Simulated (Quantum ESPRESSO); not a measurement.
# GaP (Imm2) in Quantum ESPRESSO: further runs

The runs below take GaP through relaxation of the atoms, with PBEsol.

Everything below comes from runs of Quantum ESPRESSO 7.5. Logs are shortened: lines on timing, memory, paths and dates and some standing lists are left out, and cuts for length are marked.

**1. Starting point**

The structure is orthorhombic, space group Imm2 (No. 44). The conventional cell has a = 3.827 Å, b = 3.866 Å, c = 5.440 Å, α = 90.00°, β = 90.00°, γ = 90.00°. Around Ga (site symmetry mm2) lie 4 P at 2.35 to 2.36 Å. P (site symmetry mm2) has 4 Ga at 2.35 to 2.36 Å as nearest neighbours.

The cell was built by a generator and isn't the measured one.

**2. Relaxation of the atoms, PBEsol**

The input, pw.in:

```
&CONTROL
  calculation = 'relax'
  prefix = 'pwscf'
  outdir = './tmp'
  pseudo_dir = './pseudo'
  tprnfor = .true.
  tstress = .true.
  disk_io = 'low'
  nstep = 40
  forc_conv_thr = 0.0001
  etot_conv_thr = 1d-05
/
&SYSTEM
  ibrav = 0
  nat = 2
  ntyp = 2
  ecutwfc = 100
  nbnd = 15
  occupations = 'smearing'
  smearing = 'gaussian'
  degauss = 0.00073499
/
&ELECTRONS
  conv_thr = 4d-10
  electron_maxstep = 120
  mixing_beta = 0.5
/
&IONS
  ion_dynamics = 'bfgs'
/
ATOMIC_SPECIES
Ga    69.7230 Ga.upf
P     30.9738 P.upf
CELL_PARAMETERS angstrom
   0.0135992500    2.7198500000    2.7198500000
   2.7334492500    0.0000000000    2.7334492500
   2.7198500000    2.7198500000    0.0135992500
ATOMIC_POSITIONS crystal
Ga     0.0000000000    0.0000000000    0.0000000000
P      0.2500000000    0.2500000000    0.2500000000
K_POINTS automatic
8 8 8 0 0 0
```

Potentials or basis: PseudoDojo 0.4.1 SR PBEsol standard.

Launch:

```console
OMP_NUM_THREADS=1 pw.x -in pw.in > pw.out
```

pw.out:

```text
This program is part of the open-source Quantum ESPRESSO suite
     for quantum simulation of materials; please cite
[... 9 lines left out ...]
     --------------------
     sticks:   dense  smooth     PW     G-vecs:    dense   smooth      PW
     Sum        1471    1471    429                36645    36645    5785

     Using Slab Decomposition

     bravais-lattice index     =            0
     lattice parameter (alat)  =       7.2688  a.u.
     unit-cell volume          =     271.5505 (a.u.)^3
     number of atoms/cell      =            2
     number of atomic types    =            2
     number of electrons       =        18.00
     number of Kohn-Sham states=           15
     kinetic-energy cutoff     =     100.0000  Ry
     charge density cutoff     =     400.0000  Ry
     scf convergence threshold =      4.0E-10
     mixing beta               =       0.5000
     number of iterations used =            8  plain     mixing
     energy convergence thresh.=      1.0E-05
     force convergence thresh. =      1.0E-04
     Exchange-correlation= PBESOL
                           (   1   4  10   8   0   0   0)
     nstep                     =           40

     celldm(1)=   7.268780  celldm(2)=   0.000000  celldm(3)=   0.000000
     celldm(4)=   0.000000  celldm(5)=   0.000000  celldm(6)=   0.000000

     crystal axes: (cart. coord. in units of alat)
               a(1) = (   0.003536   0.707102   0.707102 )
               a(2) = (   0.710638   0.000000   0.710638 )
               a(3) = (   0.707102   0.707102   0.003536 )

     reciprocal axes: (cart. coord. in units 2 pi/alat)
               b(1) = ( -0.710665  0.707111  0.710665 )
               b(2) = (  0.703593 -0.707111  0.703593 )
               b(3) = (  0.710665  0.707111 -0.710665 )

     PseudoPot. # 1 for Ga read from file:
     Ga.upf
     Pseudo is Norm-conserving + core correction, Zval = 13.0
     Generated using ONCVPSP code by D. R. Hamann
     Using radial grid of 1902 points,  6 beta functions with:
                l(1) =   0
                l(2) =   0
                l(3) =   1
                l(4) =   1
                l(5) =   2
                l(6) =   2

     PseudoPot. # 2 for P  read from file:
     P.upf
     Pseudo is Norm-conserving + core correction, Zval =  5.0
     Generated using ONCVPSP code by D. R. Hamann
     Using radial grid of 1298 points,  6 beta functions with:
                l(1) =   0
                l(2) =   0
                l(3) =   1
                l(4) =   1
                l(5) =   2
                l(6) =   2

     atomic species   valence    mass     pseudopotential
     Ga               13.00    69.72300     Ga( 1.00)
     P                 5.00    30.97380     P ( 1.00)

      4 Sym. Ops. (no inversion) found

   Cartesian axes

     site n.     atom                  positions (alat units)
         1        Ga     tau(   1) = (   0.0000000   0.0000000   0.0000000  )
         2        P      tau(   2) = (   0.3553189   0.3535512   0.3553189  )

     number of k points=    95  Gaussian smearing, width (Ry)=  0.0007
                       cart. coord. in units 2pi/alat
        k(    1) = (   0.0000000   0.0000000   0.0000000), wk =   0.0039062
        k(    2) = (   0.0888331   0.0883889  -0.0888331), wk =   0.0156250
        k(    3) = (   0.1776661   0.1767778  -0.1776661), wk =   0.0156250
        k(    4) = (   0.2664992   0.2651667  -0.2664992), wk =   0.0156250
        k(    5) = (  -0.3553323  -0.3535556   0.3553323), wk =   0.0078125
        k(    6) = (   0.0879492  -0.0883889   0.0879492), wk =   0.0156250
[... 87 lines left out ...]
        k(   94) = (  -0.7097806  -0.0000000   0.5338823), wk =   0.0156250
        k(   95) = (   0.0000000  -0.7071112   0.0000000), wk =   0.0039062

     Dense  grid:    36645 G-vectors     FFT dimensions: (  48,  48,  48)

     Initial potential from superposition of free atoms

     starting charge      17.9974, renormalised to      18.0000
     Starting wfcs are   13 randomized atomic wfcs +    2 random wfcs

     Self-consistent Calculation

     iteration #  1     ecut=   100.00 Ry     beta= 0.50
     Davidson diagonalization with overlap
     ethr =  1.00E-02,  avg # of iterations =  4.5

     Threshold (ethr) on eigenvalues was too large:
     Diagonalizing with lowered threshold

     Davidson diagonalization with overlap
     ethr =  3.78E-04,  avg # of iterations =  2.7

     total energy              =    -166.59414102 Ry
     estimated scf accuracy    <       0.06795825 Ry

     iteration #  2     ecut=   100.00 Ry     beta= 0.50
     Davidson diagonalization with overlap
     ethr =  3.78E-04,  avg # of iterations =  2.1

     total energy              =    -166.60425343 Ry
     estimated scf accuracy    <       0.00606035 Ry

     iteration #  3     ecut=   100.00 Ry     beta= 0.50
     Davidson diagonalization with overlap
     ethr =  3.37E-05,  avg # of iterations =  4.9

     total energy              =    -166.60439291 Ry
     estimated scf accuracy    <       0.00107115 Ry

     iteration #  4     ecut=   100.00 Ry     beta= 0.50
     Davidson diagonalization with overlap
     ethr =  5.95E-06,  avg # of iterations =  2.6
[... 520 lines left out ...]
     The total energy is F=E-TS. E is the sum of the following terms:
     one-electron contribution =     -76.48863304 Ry
     hartree contribution      =      52.08196157 Ry
     xc contribution           =     -45.52936386 Ry
     ewald contribution        =     -96.66840366 Ry

     convergence has been achieved in   9 iterations

     Forces acting on atoms (cartesian axes, Ry/au):

     atom    1 type  1   force =    -0.00000000    0.00299564    0.00000000
     atom    2 type  2   force =     0.00000000   -0.00299564   -0.00000000

     Total force =     0.004236     Total SCF correction =     0.000005

     Computing stress (Cartesian axis) and pressure

          total   stress  (Ry/bohr**3)                   (kbar)     P=        0.08
   0.00000066   0.00000000  -0.00006142            0.10        0.00       -9.04
   0.00000000   0.00000030  -0.00000000            0.00        0.04       -0.00
  -0.00006142  -0.00000000   0.00000066           -9.04       -0.00        0.10

     BFGS Geometry Optimization
     Energy error            =      1.8E-05 Ry
     Gradient error          =      3.0E-03 Ry/Bohr

     number of scf cycles    =   1
     number of bfgs steps    =   0

     energy             new  =    -166.6044389864 Ry

     new trust radius        =       0.0029956389 bohr
     new conv_thr            =       0.0000000004 Ry

ATOMIC_POSITIONS (crystal)
Ga               0.0002914175       -0.0002914175        0.0002914175
P                0.2497085825        0.2502914175        0.2497085825

     NEW-OLD atomic charge density approx. for the potential

     Self-consistent Calculation

     iteration #  1     ecut=   100.00 Ry     beta= 0.50
     Davidson diagonalization with overlap
     ethr =  1.00E-06,  avg # of iterations =  3.0

     Threshold (ethr) on eigenvalues was too large:
     Diagonalizing with lowered threshold

     Davidson diagonalization with overlap
     ethr =  1.63E-09,  avg # of iterations =  3.5

     total energy              =    -166.60445320 Ry
     estimated scf accuracy    <       0.00000029 Ry
[... 511 lines left out ...]
     Forces acting on atoms (cartesian axes, Ry/au):

     atom    1 type  1   force =    -0.00000000    0.00176019    0.00000000
     atom    2 type  2   force =     0.00000000   -0.00176019   -0.00000000

     Total force =     0.002489     Total SCF correction =     0.000021

     Computing stress (Cartesian axis) and pressure

          total   stress  (Ry/bohr**3)                   (kbar)     P=        0.03
   0.00000032  -0.00000000  -0.00005482            0.05       -0.00       -8.06
   0.00000000  -0.00000003   0.00000000            0.00       -0.00        0.00
  -0.00005482  -0.00000000   0.00000032           -8.06       -0.00        0.05

     Energy error            =      1.4E-05 Ry
     Gradient error          =      1.8E-03 Ry/Bohr

     number of scf cycles    =   2
     number of bfgs steps    =   1

     energy             old  =    -166.6044389864 Ry
     energy             new  =    -166.6044532175 Ry

     CASE: energy            _new < energy            _old

     new trust radius        =       0.0032952028 bohr
     new conv_thr            =            5.7E-12 Ry

ATOMIC_POSITIONS (crystal)
Ga               0.0006119768       -0.0006119768        0.0006119768
P                0.2493880232        0.2506119768        0.2493880232

     NEW-OLD atomic charge density approx. for the potential

     Self-consistent Calculation

     iteration #  1     ecut=   100.00 Ry     beta= 0.50
     Davidson diagonalization with overlap
     ethr =  1.00E-06,  avg # of iterations =  3.7

     Threshold (ethr) on eigenvalues was too large:
     Diagonalizing with lowered threshold

     Davidson diagonalization with overlap
     ethr =  1.85E-09,  avg # of iterations =  3.6

     total energy              =    -166.60446029 Ry
     estimated scf accuracy    <       0.00000035 Ry

     iteration #  2     ecut=   100.00 Ry     beta= 0.50
     Davidson diagonalization with overlap
     ethr =  1.93E-09,  avg # of iterations =  1.1

     total energy              =    -166.60446030 Ry
     estimated scf accuracy    <       0.00000005 Ry
[... 518 lines left out ...]
     Forces acting on atoms (cartesian axes, Ry/au):

     atom    1 type  1   force =    -0.00000000    0.00039479    0.00000000
     atom    2 type  2   force =     0.00000000   -0.00039479   -0.00000000

     Total force =     0.000558     Total SCF correction =     0.000001

     Computing stress (Cartesian axis) and pressure

          total   stress  (Ry/bohr**3)                   (kbar)     P=       -0.01
   0.00000007  -0.00000000  -0.00004755            0.01       -0.00       -7.00
  -0.00000000  -0.00000033  -0.00000000           -0.00       -0.05       -0.00
  -0.00004755  -0.00000000   0.00000007           -7.00       -0.00        0.01

     Energy error            =      7.1E-06 Ry
     Gradient error          =      3.9E-04 Ry/Bohr

     number of scf cycles    =   3
     number of bfgs steps    =   2

     energy             old  =    -166.6044532175 Ry
     energy             new  =    -166.6044603051 Ry

     CASE: energy            _new < energy            _old

     new trust radius        =       0.0009527665 bohr
     new conv_thr            =            4.0E-12 Ry

ATOMIC_POSITIONS (crystal)
Ga               0.0007046625       -0.0007046625        0.0007046625
P                0.2492953375        0.2507046625        0.2492953375

     NEW-OLD atomic charge density approx. for the potential

     Self-consistent Calculation

     iteration #  1     ecut=   100.00 Ry     beta= 0.50
     Davidson diagonalization with overlap
     ethr =  1.00E-06,  avg # of iterations =  3.0

     Threshold (ethr) on eigenvalues was too large:
     Diagonalizing with lowered threshold

     Davidson diagonalization with overlap
     ethr =  1.85E-10,  avg # of iterations =  4.1

     total energy              =    -166.60446068 Ry
     estimated scf accuracy    <       0.00000003 Ry

     iteration #  2     ecut=   100.00 Ry     beta= 0.50
     Davidson diagonalization with overlap
     ethr =  1.61E-10,  avg # of iterations =  1.0

     total energy              =    -166.60446068 Ry
     estimated scf accuracy    <          4.5E-09 Ry
[... 489 lines left out ...]
     the Fermi energy is     8.4052 ev

!    total energy              =    -166.60446068 Ry
     estimated scf accuracy    <          2.2E-12 Ry
     smearing contrib. (-TS)   =      -0.00000000 Ry
     internal energy E=F+TS    =    -166.60446068 Ry

     The total energy is F=E-TS. E is the sum of the following terms:
     one-electron contribution =     -76.48580819 Ry
     hartree contribution      =      52.08063125 Ry
     xc contribution           =     -45.52929795 Ry
     ewald contribution        =     -96.66998580 Ry

     convergence has been achieved in   4 iterations

     Forces acting on atoms (cartesian axes, Ry/au):

     atom    1 type  1   force =    -0.00000000    0.00000117    0.00000000
     atom    2 type  2   force =     0.00000000   -0.00000117   -0.00000000

     Total force =     0.000002     Total SCF correction =     0.000001
     SCF correction compared to forces is large: reduce conv_thr to get better values

     Computing stress (Cartesian axis) and pressure

          total   stress  (Ry/bohr**3)                   (kbar)     P=       -0.02
   0.00000001   0.00000000  -0.00004545            0.00        0.00       -6.69
   0.00000000  -0.00000042  -0.00000000            0.00       -0.06       -0.00
  -0.00004545  -0.00000000   0.00000001           -6.69       -0.00        0.00

     Energy error            =      3.8E-07 Ry
     Gradient error          =      1.2E-06 Ry/Bohr

     bfgs converged in   4 scf cycles and   3 bfgs steps
     (criteria: energy <  1.0E-05 Ry, force <  1.0E-04 Ry/Bohr)

     End of BFGS Geometry Optimization

     Final energy             =    -166.6044606819 Ry

Begin final coordinates

ATOMIC_POSITIONS (crystal)
Ga               0.0007046625       -0.0007046625        0.0007046625
P                0.2492953375        0.2507046625        0.2492953375
End final coordinates

=------------------------------------------------------------------------------=
   JOB DONE.
=------------------------------------------------------------------------------=
```

Run time: 4.1 min. Hardware: 1 thread of Intel Xeon Platinum 8375C at 2.90GHz (Ice Lake), shared host; peak memory 0.16 GiB.

What came out:

```yaml
Free_energy: -2266.7692 eV
Energy_gained_by_relaxing: 0.1 meV/atom
Ionic_steps: 4
Pressure_after_relaxing: 0.0 GPa
Band_gap_on_the_k_mesh: 1.44 eV, indirect (least direct gap 1.74 eV)
```

Stress tensor (GPa, compression positive):
```
 0.00  0.00 -0.67
 0.00 -0.01  0.00
-0.67  0.00  0.00
```

Step by step:
```tsv
step	energy change (eV)	largest force (eV/Å)	pressure (GPa)
1	0.0000	0.0770	0.01
2	-0.0002	0.0453	0.00
3	-0.0003	0.0101	0.00
4	-0.0003	0.0000	0.00
```

Final structure:
```
Ga P
1.0
     0.01360    2.71985    2.71985
     2.73345    0.00000    2.73345
     2.71985    2.71985    0.01360
Ga P
1 1
Cartesian
  0.0000 0.0038 0.0000
  1.3667 1.3561 1.3667
```

A k mesh can miss the band edges. PBEsol gaps usually lie below the measured ones, often by a third to a half.

**3. Relaxation of the atoms, PBEsol**

pw.in: that of step 2 with these lines changed.

```diff
@@ -34,5 +34,5 @@
 CELL_PARAMETERS angstrom
-   0.0135992500    2.7198500000    2.7198500000
-   2.7334492500    0.0000000000    2.7334492500
-   2.7198500000    2.7198500000    0.0135992500
+  -0.0135992500    2.7198500000    2.7198500000
+   2.7062507500    0.0000000000    2.7062507500
+   2.7198500000    2.7198500000   -0.0135992500
 ATOMIC_POSITIONS crystal
```

Potentials or basis: PseudoDojo 0.4.1 SR PBEsol standard.

Launch:

```console
OMP_NUM_THREADS=1 pw.x -in pw.in > pw.out
```

Run time: 4.5 min. Hardware: 1 thread of Intel Xeon Platinum 8375C at 2.90GHz (Ice Lake), shared host; peak memory 0.17 GiB.

The run converged. Its results:

- Free energy: -2266.7692 eV
- Energy gained by relaxing: 0.1 meV/atom
- Ionic steps: 4
- Pressure after relaxing: 0.0 GPa
- Band gap on the k mesh: 1.44 eV, indirect (least direct gap 1.74 eV)

Stress tensor (GPa, compression positive):
```
 0.00  0.00  0.67
 0.00 -0.01  0.00
 0.67  0.00  0.00
```

Step by step:
```
step  energy change (eV)  largest force (eV/Å)  pressure (GPa)
   1              0.0000                0.0770            0.01
   2             -0.0002                0.0452            0.00
   3             -0.0003                0.0101            0.00
   4             -0.0003                0.0000            0.00
```

Final structure:
```
CELL_PARAMETERS angstrom
-0.01360 2.71985 2.71985
2.70625 0.00000 2.70625
2.71985 2.71985 -0.01360
ATOMIC_POSITIONS crystal
Ga 0.99930 0.00070 0.99930
P 0.25070 0.24930 0.25070
```

Levels at points of the mesh, in eV from the valence-band top:
```csv
k point,band 7,band 8,band 9,band 10,band 11,band 12
"(0.00, 0.00, 0.00)",-0.08,-0.04,0.00,1.74,3.73,3.79
"(0.00, 0.00, -0.50)",-6.78,-1.17,-1.13,1.61,4.61,4.65
"(0.00, -0.50, 0.00)",-6.76,-1.22,-1.18,1.51,4.56,4.60
"(0.00, -0.50, -0.50)",-6.87,-2.77,-2.77,1.47,1.67,10.51
"(-0.50, 0.00, -0.50)",-6.87,-2.83,-2.71,1.44,1.70,10.50
```

A k mesh can miss the band edges.

**4. Relaxation of the atoms, PBEsol**

pw.in: that of step 3 with these lines changed.

```diff
@@ -34,5 +34,5 @@
 CELL_PARAMETERS angstrom
-  -0.0135992500    2.7198500000    2.7198500000
-   2.7062507500    0.0000000000    2.7062507500
-   2.7198500000    2.7198500000   -0.0135992500
+   0.0135992500    2.7198500000    2.7198500000
+   2.7198500000    0.0135992500    2.7198500000
+   2.7334492500    2.7334492500    0.0000000000
 ATOMIC_POSITIONS crystal
```

Launch:

```console
OMP_NUM_THREADS=1 pw.x -in pw.in > pw.out
```

Run time: 4.5 min. Hardware: 1 thread of Intel Xeon Platinum 8375C at 2.90GHz (Ice Lake), shared host; peak memory 0.16 GiB.

Results (log left out):

```yaml
Free_energy: -2266.7692 eV
Energy_gained_by_relaxing: 0.1 meV/atom
Ionic_steps: 4
Pressure_after_relaxing: 0.0 GPa
Band_gap_on_the_k_mesh: 1.44 eV, indirect (least direct gap 1.74 eV)
```

Stress tensor (GPa, compression positive):
```
 0.00 -0.67  0.00
-0.67  0.00  0.00
 0.00  0.00 -0.01
```

Step by step:
```tsv
step	energy change (eV)	largest force (eV/Å)	pressure (GPa)
1	0.0000	0.0770	0.01
2	-0.0002	0.0453	0.00
3	-0.0003	0.0101	0.00
4	-0.0003	0.0000	0.00
```

Final structure:
```yaml
crystal:
  lattice:
    - [0.01360, 2.71985, 2.71985]
    - [2.71985, 0.01360, 2.71985]
    - [2.73345, 2.73345, 0.00000]
  atoms:
    - { symbol: Ga, position: [0.00070, 0.00070, 0.99930] }
    - { symbol: P, position: [0.24930, 0.24930, 0.25070] }
```

Levels at points of the mesh, in eV from the valence-band top:
```csv
k point,band 7,band 8,band 9,band 10,band 11,band 12
"(0.00, 0.00, 0.00)",-0.08,-0.04,0.00,1.74,3.73,3.79
"(0.00, 0.00, -0.50)",-6.78,-1.17,-1.13,1.61,4.61,4.65
"(0.00, -0.50, 0.00)",-6.76,-1.22,-1.18,1.51,4.56,4.60
"(0.00, -0.50, -0.50)",-6.87,-2.77,-2.77,1.47,1.67,10.51
"(-0.50, -0.50, 0.00)",-6.87,-2.83,-2.71,1.44,1.70,10.50
```

A k mesh can miss the band edges.

(Continued in part 2 of 2.)
